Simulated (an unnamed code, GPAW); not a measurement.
# Geometry or basis: what sets the conductance of furan-2,5-dithiol between two Pd chains

Wanted: T(E) of furan-2,5-dithiol between two Pd chains at a relaxed geometry in two programs, beside the unrelaxed structure.

Calculated with GPAW 26.7.0 and the unnamed code; unnamed-code plane waves; relaxation of the junction with the lead ends held; PAW set soft_1, in the first sound run; inputs show where later runs differ.

## (1) Set-up

The cell holds 25 atoms: 16 Pd, 2 S, 4 C, 1 O and 2 H. Cell: a = 14.107 Å, b = 9.000 Å, c = 45.614 Å, α = 90.0°, β = 90.0°, γ = 90.0°. Regions: left lead, 8 atoms (8 Pd); channel, 9 atoms (2 S, 4 C, 1 O and 2 H); right lead, 8 atoms (8 Pd). Vacuum lies along a and b. The structure is stacked along c, and the current runs across the ab planes.

## (2) Relaxing the atoms

Transmission follows bond lengths closely, so the atoms between the held lead ends are relaxed first, from a slightly shaken start that lets symmetry break.

input.yaml

```yaml
crystal:
  lattice:
    - [14.1071481532, 0.0, 0.0]
    - [0.0, 9.0, 0.0]
    - [0.0, 0.0, 45.6141868872]
  atoms:
    - { symbol: Pd, position: [0.5, 0.5, 0.027403755] }
    - { symbol: Pd, position: [0.5, 0.5, 0.0822112649] }
    - { symbol: Pd, position: [0.5, 0.5, 0.1370187748] }
    - { symbol: Pd, position: [0.5, 0.5, 0.1918262847] }
    - { symbol: Pd, position: [0.5, 0.5, 0.2466337946] }
    - { symbol: Pd, position: [0.5, 0.5, 0.3014413045] }
    - { symbol: Pd, position: [0.5007528942, 0.4999834488, 0.3558991877] }
    - { symbol: Pd, position: [0.4951586959, 0.5000623846, 0.4116662457] }
    - { symbol: S, position: [0.3561838333, 0.4982107161, 0.438649033] }
    - { symbol: C, position: [0.3767827644, 0.4992374962, 0.4747307129] }
    - { symbol: O, position: [0.4635293512, 0.4991492738, 0.4867019231] }
    - { symbol: H, position: [0.2329737921, 0.50396441, 0.493988891] }
    - { symbol: C, position: [0.3055389047, 0.4981685374, 0.497062289] }
    - { symbol: C, position: [0.4529485896, 0.4987038051, 0.5168462405] }
    - { symbol: C, position: [0.3580725473, 0.5000445613, 0.5224542021] }
    - { symbol: S, position: [0.5484704097, 0.4976817469, 0.5394860544] }
    - { symbol: H, position: [0.3272387171, 0.5051984406, 0.5457925677] }
    - { symbol: Pd, position: [0.5005467511, 0.5003998756, 0.5892676691] }
    - { symbol: Pd, position: [0.5019649153, 0.4981636586, 0.6447827947] }
    - { symbol: Pd, position: [0.5, 0.5, 0.6985586955] }
    - { symbol: Pd, position: [0.5, 0.5, 0.7533662054] }
    - { symbol: Pd, position: [0.5, 0.5, 0.8081737153] }
    - { symbol: Pd, position: [0.5, 0.5, 0.8629812252] }
    - { symbol: Pd, position: [0.5, 0.5, 0.9177887351] }
    - { symbol: Pd, position: [0.5, 0.5, 0.972596245] }
kpoints:
  mp_grid: { grid: [1, 1, 2] }
hamiltonian:
  xc: pbe
  pseudopotentials: { kind: paw, paw: { folder: soft_1 } }
scf:
  occupations: { method: fermi_dirac, width: 0.1 }
relax:
  f_tol: 0.03
  max_steps: 80
  constraints: [{ sites: [0, 1, 2, 3, 4, 5, 19, 20, 21, 22, 23, 24] }]
```

Started as:

```console
dft run input.yaml --threads 4 --pin off --max-ram 8192MiB --backend cpu --events-out ev --progress --plain --runs-dir out
```

Numbers of over 12 decimals in the logs are rounded to 6 here.

Output:

```text
Engine: dft, aarch64-unknown-linux-gnu
Pseudopotentials: kind: paw
Pseudopotential: Pd, paw, valence charge 18, recommended cutoff 420 eV (normal), soft_1/Pd.paw
Pseudopotential: S, paw, valence charge 6, recommended cutoff 420 eV (normal), soft_1/S.paw
Pseudopotential: C, paw, valence charge 4, recommended cutoff 420 eV (normal), soft_1/C.paw
Pseudopotential: O, paw, valence charge 6, recommended cutoff 420 eV (normal), soft_1/O.paw
Pseudopotential: H, paw, valence charge 1, recommended cutoff 420 eV (normal), soft_1/H.paw
Functional definition: PBE
  parameter kappa = 0.804
  parameter beta = 0.066725
  exchange = pbe_x(kappa = kappa, mu = beta*pi^2/3)
  correlation = pbe_c(beta = beta)
Crystal: 25 atoms, lattice volume = 5791.375 Å³
Basis set: ecut = 420 eV, 113029 PW (Γ), exchange–correlation on 192×128×640 points (8 copies of the dense FFT grid, shifted against one another)
Bands: 195, of which v1, the nominal top of the filled ones, is band 162 counted from 1 (161 counted from 0)
Symmetry: 1 space group operations
Space group: P1 (ITA 1), of the structure as read, at distance tolerance 1.8e-4 Å
k-points: 2
Non-local potential: Pd, projectors of the file, l = 0: 2, l = 1: 2, l = 2: 2, l = 3: 1
Non-local potential: S, projectors of the file, l = 0: 2, l = 1: 2, l = 2: 1
Non-local potential: C, projectors of the file, l = 0: 2, l = 1: 2, l = 2: 1
Non-local potential: O, projectors of the file, l = 0: 2, l = 1: 2, l = 2: 1
Non-local potential: H, projectors of the file, l = 0: 2, l = 1: 1
PAW form: soft (Blöchl's): semilocal exchange-correlation on the pseudo side does not see the compensation charge
PAW one-centre angular grid: Pd, 590 points (default); XC on 64 Gauss nodes
PAW one-centre angular grid: S, 110 points (default); XC on 64 Gauss nodes
PAW one-centre angular grid: C, 110 points (default); XC on 64 Gauss nodes
PAW one-centre angular grid: O, 110 points (default); XC on 64 Gauss nodes
PAW one-centre angular grid: H, 110 points (default); XC on 64 Gauss nodes
Initial density: superposition of atomic densities (neutral atoms: chi_scale 0, normalization atom)
Initial wavefunctions: pseudopotential atomic-orbital guess
Functional: x = pbe(κ = 0.804, μ = 0.219515), c = pbe(β = 0.066725)
SCF iter   1: F=—  HF=-114958.445602 eV  |F-HF|=—  |Δ(HF+E_count)|=         —  Δρ=4.31e-2  dr2=2.37e2  ethr=3.10e-3  ⟨swp⟩=14.5  Hψ=2460  notcnv=0
preconditioner: auto → LDOS  [metal: Δε(μ)=0.045 eV  Ē_g=4.151 eV  σ=0.100 eV  W_gap=0.11  n_scr=490 (ndim 8)  ℏωp=6.7 eV  f_vac=0.842  D(μ)=34.90/eV (n_scr^D=112)  β→1.0]
SCF iter   2: F=—  HF=-114939.459515 eV  |F-HF|=—  |Δ(HF+E_count)|=    1.90e1  Δρ=2.92e-2  dr2=5.49e1  ethr=3.10e-3  ⟨swp⟩=7.5  Hψ=1171  notcnv=0
SCF iter   3: F=—  HF=-114935.225213 eV  |F-HF|=—  |Δ(HF+E_count)|=    4.23e0  Δρ=1.10e-2  dr2=1.79e1  ethr=3.10e-3  ⟨swp⟩=8.5  Hψ=1223  notcnv=0  defer=24
SCF iter   4: F=—  HF=-114932.773770 eV  |F-HF|=—  |Δ(HF+E_count)|=    2.45e0  Δρ=4.18e-3  dr2=2.67e0  ethr=3.10e-3  ⟨swp⟩=3.0  Hψ=701  notcnv=0  defer=23
SCF iter   5: F=—  HF=-114932.642488 eV  |F-HF|=—  |Δ(HF+E_count)|=   1.31e-1  Δρ=2.54e-3  dr2=1.02e0  ethr=8.25e-4  ⟨swp⟩=4.0  Hψ=694  notcnv=0  defer=23
SCF iter   6: F=—  HF=-114932.673509 eV  |F-HF|=—  |Δ(HF+E_count)|=   3.10e-2  Δρ=1.15e-3  dr2=1.51e-1  ethr=3.14e-4  ⟨swp⟩=2.0  Hψ=676  notcnv=0  defer=26
SCF iter   7: F=—  HF=-114932.668473 eV  |F-HF|=—  |Δ(HF+E_count)|=   5.04e-3  Δρ=5.75e-4  dr2=3.45e-2  ethr=4.65e-5  ⟨swp⟩=2.0  Hψ=588  notcnv=0  defer=26
SCF iter   8: F=—  HF=-114932.668607 eV  |F-HF|=—  |Δ(HF+E_count)|=   1.34e-4  Δρ=2.91e-4  dr2=9.56e-3  ethr=1.06e-5  ⟨swp⟩=2.0  Hψ=490  notcnv=0  defer=26
SCF iter   9: F=—  HF=-114932.670240 eV  |F-HF|=—  |Δ(HF+E_count)|=   1.63e-3  Δρ=1.48e-4  dr2=2.56e-3  ethr=2.95e-6  ⟨swp⟩=2.0  Hψ=405  notcnv=0  defer=26
SCF iter  10: F=—  HF=-114932.670390 eV  |F-HF|=—  |Δ(HF+E_count)|=   1.50e-4  Δρ=7.87e-5  dr2=6.18e-4  ethr=7.90e-7  ⟨swp⟩=2.0  Hψ=436  notcnv=0  defer=26
SCF iter  11: F=—  HF=-114932.670482 eV  |F-HF|=—  |Δ(HF+E_count)|=   9.25e-5  Δρ=4.46e-5  dr2=2.23e-4  ethr=1.91e-7  ⟨swp⟩=2.0  Hψ=551  notcnv=0  defer=26
SCF iter  12: F=—  HF=-114932.670541 eV  |F-HF|=—  |Δ(HF+E_count)|=   5.88e-5  Δρ=2.66e-5  dr2=8.03e-5  ethr=6.89e-8  ⟨swp⟩=2.0  Hψ=404  notcnv=0  defer=26
SCF iter  13: F=-114932.670554 eV  HF=-114932.670549 eV  |F-HF|=5.69e-6  |Δ(HF+E_count)|=   7.50e-6  Δρ=1.17e-5  dr2=1.56e-5  ethr=6.94e-9  ⟨swp⟩=4.0  Hψ=1314  notcnv=0
SCF 1 converged in 13 iterations: F = -114932.670554 eV  dr2 = 1.56e-5
  greatest PAW one-centre occupation: 1.000 electrons in one spin orbital (limit 2), on the Pd atom at site 7 (counted from 0), in its partial waves of l = 0
relax step   1: F+E_penalty+E_count = -114932.67055444 eV  Δ(F+E_penalty+E_count) = +0.000e0 eV  max|allowed force component| = 3.236e0 eV/Å  Δτ_max = 0.0000 Å  (13 SCF iters, dr2 threshold 2.25e-5 eV, accepted)
Initial density: handed on by an earlier stage of this run
Initial wavefunctions: those handed on with the density
iter 1 solved again at ethr=1.01e-4 eV; its pass at ethr=3.10e-3 eV (dr2=3.27e-1 eV) is discarded
SCF iter   1: F=—  HF=-114933.052038 eV  |F-HF|=—  |Δ(HF+E_count)|=         —  Δρ=3.10e-3  dr2=2.89e-1  ethr=1.01e-4  ⟨swp⟩=2.0  Hψ=1314  notcnv=0  defer=26
preconditioner: auto → LDOS  [metal: Δε(μ)=0.016 eV  Ē_g=5.170 eV  σ=0.100 eV  W_gap=0.04  n_scr=490 (ndim 8)  ℏωp=6.8 eV  f_vac=0.834  D(μ)=50.35/eV (n_scr^D=188)  β→1.0]
SCF iter   2: F=—  HF=-114933.012233 eV  |F-HF|=—  |Δ(HF+E_count)|=   3.98e-2  Δρ=1.03e-3  dr2=7.10e-2  ethr=8.91e-5  ⟨swp⟩=3.0  Hψ=688  notcnv=0  defer=26
SCF iter   3: F=—  HF=-114932.997446 eV  |F-HF|=—  |Δ(HF+E_count)|=   1.48e-2  Δρ=3.78e-4  dr2=1.11e-2  ethr=2.19e-5  ⟨swp⟩=3.0  Hψ=706  notcnv=0  defer=26
SCF iter   4: F=—  HF=-114932.995365 eV  |F-HF|=—  |Δ(HF+E_count)|=   2.08e-3  Δρ=1.32e-4  dr2=1.53e-3  ethr=3.44e-6  ⟨swp⟩=2.0  Hψ=678  notcnv=0  defer=26
SCF iter   5: F=—  HF=-114932.995344 eV  |F-HF|=—  |Δ(HF+E_count)|=   2.09e-5  Δρ=7.32e-5  dr2=6.59e-4  ethr=4.72e-7  ⟨swp⟩=2.0  Hψ=576  notcnv=0  defer=26
SCF iter   6: F=—  HF=-114932.995407 eV  |F-HF|=—  |Δ(HF+E_count)|=   6.32e-5  Δρ=4.68e-5  dr2=2.66e-4  ethr=2.03e-7  ⟨swp⟩=2.0  Hψ=406  notcnv=0  defer=26
SCF iter   7: F=-114932.995410 eV  HF=-114932.995438 eV  |F-HF|=2.72e-5  |Δ(HF+E_count)|=   3.08e-5  Δρ=2.45e-5  dr2=6.01e-5  ethr=3.09e-8  ⟨swp⟩=3.0  Hψ=1293  notcnv=0
SCF 2 converged in 7 iterations: F = -114932.995410 eV  dr2 = 6.01e-5
[...]
relax step  10: F+E_penalty+E_count = -114933.25173581 eV  Δ(F+E_penalty+E_count) = -9.537e-4 eV  max|allowed force component| = 4.691e-2 eV/Å  Δτ_max = 0.1562 Å  (11 SCF iters, accepted)
relax step  11: F+E_penalty+E_count = -114933.25282603 eV  Δ(F+E_penalty+E_count) = -1.090e-3 eV  max|allowed force component| = 3.112e-2 eV/Å  Δτ_max = 0.0238 Å  (10 SCF iters, accepted)
relax step  12: F+E_penalty+E_count = -114933.25526031 eV  Δ(F+E_penalty+E_count) = -2.434e-3 eV  max|allowed force component| = 3.498e-2 eV/Å  Δτ_max = 0.1562 Å  (12 SCF iters, accepted)
relax step  13: F+E_penalty+E_count = -114933.25561111 eV  Δ(F+E_penalty+E_count) = -3.508e-4 eV  max|allowed force component| = 5.821e-2 eV/Å  Δτ_max = 0.1947 Å  (12 SCF iters, accepted)
relax step  14: F+E_penalty+E_count = -114933.25702056 eV  Δ(F+E_penalty+E_count) = -1.409e-3 eV  max|allowed force component| = 3.396e-2 eV/Å  Δτ_max = 0.0348 Å  (8 SCF iters, dr2 threshold 3.39e-6 eV, accepted)
relax step  15: F+E_penalty+E_count = -114933.25741496 eV  Δ(F+E_penalty+E_count) = -3.944e-4 eV  max|allowed force component| = 2.064e-2 eV/Å  Δτ_max = 0.0176 Å  (9 SCF iters, accepted)
relax step  16: F+E_penalty+E_count = -114933.25781439 eV  Δ(F+E_penalty+E_count) = -3.994e-4 eV  max|allowed force component| = 1.051e-2 eV/Å  Δτ_max = 0.0581 Å  (10 SCF iters, accepted)
SCF iter   1: F=—  HF=-114933.274008 eV  |F-HF|=—  |Δ(HF+E_count)|=         —  Δρ=1.46e-3  dr2=6.91e-2  ethr=2.24e-4  ⟨swp⟩=4.0  Hψ=934  notcnv=0  defer=24
preconditioner: auto → LDOS  [metal: Δε(μ)=0.002 eV  Ē_g=5.110 eV  σ=0.100 eV  W_gap=0.01  n_scr=490 (ndim 8)  ℏωp=6.8 eV  f_vac=0.834  D(μ)=50.66/eV (n_scr^D=188)  β→1.0]
SCF iter   2: F=—  HF=-114933.266053 eV  |F-HF|=—  |Δ(HF+E_count)|=   7.96e-3  Δρ=6.40e-4  dr2=3.64e-2  ethr=2.13e-5  ⟨swp⟩=3.0  Hψ=764  notcnv=0  defer=24
SCF iter   3: F=—  HF=-114933.257194 eV  |F-HF|=—  |Δ(HF+E_count)|=   8.86e-3  Δρ=1.38e-4  dr2=2.35e-3  ethr=1.12e-5  ⟨swp⟩=2.0  Hψ=640  notcnv=0  defer=24
SCF iter   4: F=—  HF=-114933.257027 eV  |F-HF|=—  |Δ(HF+E_count)|=   1.67e-4  Δρ=6.61e-5  dr2=4.94e-4  ethr=7.24e-7  ⟨swp⟩=2.0  Hψ=570  notcnv=0  defer=24
SCF iter   5: F=—  HF=-114933.257049 eV  |F-HF|=—  |Δ(HF+E_count)|=   2.24e-5  Δρ=4.63e-5  dr2=1.51e-4  ethr=1.53e-7  ⟨swp⟩=3.0  Hψ=562  notcnv=0  defer=24
SCF iter   6: F=—  HF=-114933.257074 eV  |F-HF|=—  |Δ(HF+E_count)|=   2.42e-5  Δρ=1.28e-5  dr2=2.17e-5  ethr=4.67e-8  ⟨swp⟩=3.0  Hψ=558  notcnv=0  defer=24
SCF iter   7: F=—  HF=-114933.258022 eV  |F-HF|=—  |Δ(HF+E_count)|=   9.48e-4  Δρ=9.08e-6  dr2=1.01e-5  ethr=6.70e-9  ⟨swp⟩=2.0  Hψ=560  notcnv=0  defer=24
SCF iter   8: F=—  HF=-114933.258027 eV  |F-HF|=—  |Δ(HF+E_count)|=   5.38e-6  Δρ=4.06e-6  dr2=1.97e-6  ethr=3.11e-9  ⟨swp⟩=2.0  Hψ=560  notcnv=0  defer=24
SCF iter   9: F=—  HF=-114933.258029 eV  |F-HF|=—  |Δ(HF+E_count)|=   1.61e-6  Δρ=2.09e-6  dr2=5.22e-7  ethr=6.08e-10  ⟨swp⟩=2.0  Hψ=467  notcnv=0  defer=24
SCF iter  10: F=—  HF=-114933.258030 eV  |F-HF|=—  |Δ(HF+E_count)|=   1.33e-6  Δρ=1.20e-6  dr2=1.86e-7  ethr=1.61e-10  ⟨swp⟩=2.0  Hψ=388  notcnv=0  defer=24
SCF iter  11: F=-114933.258030 eV  HF=-114933.258030 eV  |F-HF|=1.21e-7  |Δ(HF+E_count)|=   2.01e-7  Δρ=5.25e-7  dr2=3.16e-8  ethr=3.09e-11  ⟨swp⟩=4.0  Hψ=1125  notcnv=0
smearing: bands 161 to 162 share 2.008 electrons (they would hold 2.000 with every lower band full and every higher one empty; bands counted from 0; each is filled to between 0.4851 and 0.5301 of a full level; at each k-point the levels lie within 1.5e-2 eV, against a smearing width of 0.1000 eV). The entropy term TS of this state is 1.6154 eV
SCF 17 converged in 11 iterations: F = -114933.258030 eV  dr2 = 3.16e-8
relax step  17: F+E_penalty+E_count = -114933.25803047 eV  Δ(F+E_penalty+E_count) = -2.161e-4 eV  max|allowed force component| = 1.354e-2 eV/Å  Δτ_max = 0.0921 Å  (11 SCF iters, accepted)
SCF converged after 11 iterations
Free energy (F): -114933.258030 eV
Harris-Foulkes:  -114933.258030 eV  (|F-HF|=1.21e-7)
Internal energy: -114931.642619 eV  (E = F + TS)
E sigma→0 (E₀):  -114932.450325 eV
Entropy (-TS):   -1.615411 eV (-64.616 meV/atom)
Fermi energy:    -3.992544 eV
--- Per-component energies (eV) ---
  E_band       = -9156.588023
  E_kinetic    = 7960.043437
  E_local      = -125800.503762  (includes V_loc(G=0)·N_el)
  E_nonlocal   = 6190.062506
  E_hartree    = 56362.256306
  E_xc         = -2618.625758
  E_vxc        = -3237.746302  (∫ρ·V_xc dr)
  E_paw        = -62796.856239  (= ΣΔE_a)
  E_vpaw       = -6992.958341  (= ΣTr[D̂ρ^β])
  E_aug_tail   = 0.002436  (compensation charges beyond the density's cutoff)
  E_ewald      = 5771.978454
  E_smearing   = -1.615411  (= −TS)
  E_closure    = 0.000000  (closes the sum)
  Σ components = -114933.258030   (vs F -114933.258030, Δ=0.00e0)
--- Forces (eV/Å), atoms counted from 1 ---
  atom   1  Pd     0.00045867     0.00050107    -0.00974734
  atom   2  Pd    -0.00228539    -0.00008367     0.00377913
  atom   3  Pd    -0.00051479    -0.00003426     0.02330864
  atom   4  Pd    -0.00574176    -0.00133658    -0.03504569
  atom   5  Pd    -0.02926224    -0.00343409     0.11249524
  atom   6  Pd     0.04299298     0.00141419    -0.02241551
  atom   7  Pd     0.00034783    -0.00048783     0.00031938
  atom   8  Pd     0.00080938    -0.00080228    -0.00126997
  atom   9  S     -0.00300499     0.00078275     0.01354287
  atom  10  C      0.00181516    -0.00185655    -0.01094744
  atom  11  O     -0.00542919    -0.00065541     0.00292767
  atom  12  H      0.00044043     0.00067677    -0.00022435
  atom  13  C      0.00474146     0.00213338    -0.00032910
  atom  14  C      0.00640385    -0.00082054     0.00536510
  atom  15  C      0.00137905    -0.00183159    -0.00242052
  atom  16  S     -0.01295404     0.00112860     0.00386029
  atom  17  H      0.00107773    -0.00006828    -0.00238910
  atom  18  Pd     0.00584940    -0.00782317    -0.00598782
  atom  19  Pd    -0.00026152     0.00634183     0.00353746
  atom  20  Pd    -0.01675932     0.05365149    -0.01483892
  atom  21  Pd     0.00970115    -0.03894946    -0.09410906
  atom  22  Pd    -0.00041588    -0.00632959     0.05997524
  atom  23  Pd     0.00024593    -0.00126916    -0.03859517
  atom  24  Pd     0.00029994    -0.00169642     0.00166912
  atom  25  Pd     0.00009565     0.00086447     0.00753865
  max |Σ_I F_I| component: 2.95e-5 eV/Å
--- Relaxed structure (17 steps of the walk, 17 accepted, 0 SCFs on fresh bases) ---
  F+E_penalty+E_count = -114933.25803047 eV   max|allowed force component| = 1.354e-2 eV/Å
  atoms:
    - { symbol: Pd, position: [0.5, 0.5, 0.027403755] }
    - { symbol: Pd, position: [0.5, 0.5, 0.0822112649] }
    - { symbol: Pd, position: [0.5, 0.5, 0.137019] }
    - { symbol: Pd, position: [0.5, 0.5, 0.191826] }
    - { symbol: Pd, position: [0.5, 0.5, 0.2466337946] }
    - { symbol: Pd, position: [0.5, 0.5, 0.3014413045] }
    - { symbol: Pd, position: [0.456098, 0.492146, 0.354949] }
    - { symbol: Pd, position: [0.516255, 0.490577, 0.409674] }
    - { symbol: S, position: [0.395749, 0.489197, 0.440204] }
    - { symbol: C, position: [0.405162, 0.492337, 0.477113] }
    - { symbol: O, position: [0.486473, 0.491414, 0.493825] }
    - { symbol: H, position: [0.252299, 0.497072, 0.488713] }
    - { symbol: C, position: [0.325301, 0.496197, 0.496195] }
    - { symbol: C, position: [0.458943, 0.495600, 0.523345] }
    - { symbol: C, position: [0.358631, 0.498196, 0.524543] }
    - { symbol: S, position: [0.543360, 0.496469, 0.549487] }
    - { symbol: H, position: [0.318414, 0.500720, 0.544814] }
    - { symbol: Pd, position: [0.495395, 0.537119, 0.595293] }
    - { symbol: Pd, position: [0.515382, 0.414831, 0.646192] }
    - { symbol: Pd, position: [0.5, 0.5, 0.6985586955] }
    - { symbol: Pd, position: [0.5, 0.5, 0.7533662054] }
    - { symbol: Pd, position: [0.5, 0.5, 0.808174] }
    - { symbol: Pd, position: [0.5, 0.5, 0.8629812252] }
    - { symbol: Pd, position: [0.5, 0.5, 0.9177887351] }
    - { symbol: Pd, position: [0.5, 0.5, 0.972596245] }
```

The job ended after 10 min (4 threads of Arm Neoverse V2, shared host; peak memory 6.3 GiB; 39 min of CPU time).

The steps of the relaxation:

```
step  energy less that of the first step (eV)  largest force component (eV/Å)
   1                                   0.0000                          3.2361
   2                                  -0.3249                          1.4932
   3                                  -0.4454                          0.8205
   4                                  -0.5176                          0.5067
   5                                  -0.5559                          0.3440
   6                                  -0.5689                          0.1007
   7                                  -0.5741                          0.1275
   8                                  -0.5793                          0.0344
   9                                  -0.5802                          0.0182
  10                                  -0.5812                          0.0469
  11                                  -0.5823                          0.0311
  12                                  -0.5847                          0.0350
  13                                  -0.5851                          0.0582
  14                                  -0.5865                          0.0340
  15                                  -0.5869                          0.0206
  16                                  -0.5873                          0.0105
  17                                  -0.5875                          0.0135
```

The atoms that moved most (Å):

```
atom      dx      dy      dz  length
Pd19   0.189  -0.750   0.064   0.776
 Pd7  -0.630  -0.071  -0.043   0.635
  S9   0.558  -0.081   0.071   0.568
 O11   0.324  -0.070   0.325   0.464
 S16  -0.072  -0.011   0.456   0.462
Pd18  -0.073   0.330   0.275   0.436
 C10   0.400  -0.062   0.109   0.419
 H12   0.273  -0.062  -0.241   0.369
```

Numbers from this step:

| Quantity | Value |
| --- | --- |
| free energy | -114933.2580 eV |
| smearing term TS | 1.615 eV |
| symmetry operations | 1 |

The relaxation lowered the energy of the cell by 0.587 eV.

(Part 1 of 4 ends here.)

[Logs are printed without paths, hosts, clocks, repeated set-up lines and the standing remarks that a program may print on its own settings, such as how far it seeks lower states.]

[Hosts, paths, dates, database ids (printed as entryN), source tags and the programs' standing remarks are cut or masked in the printed files.]
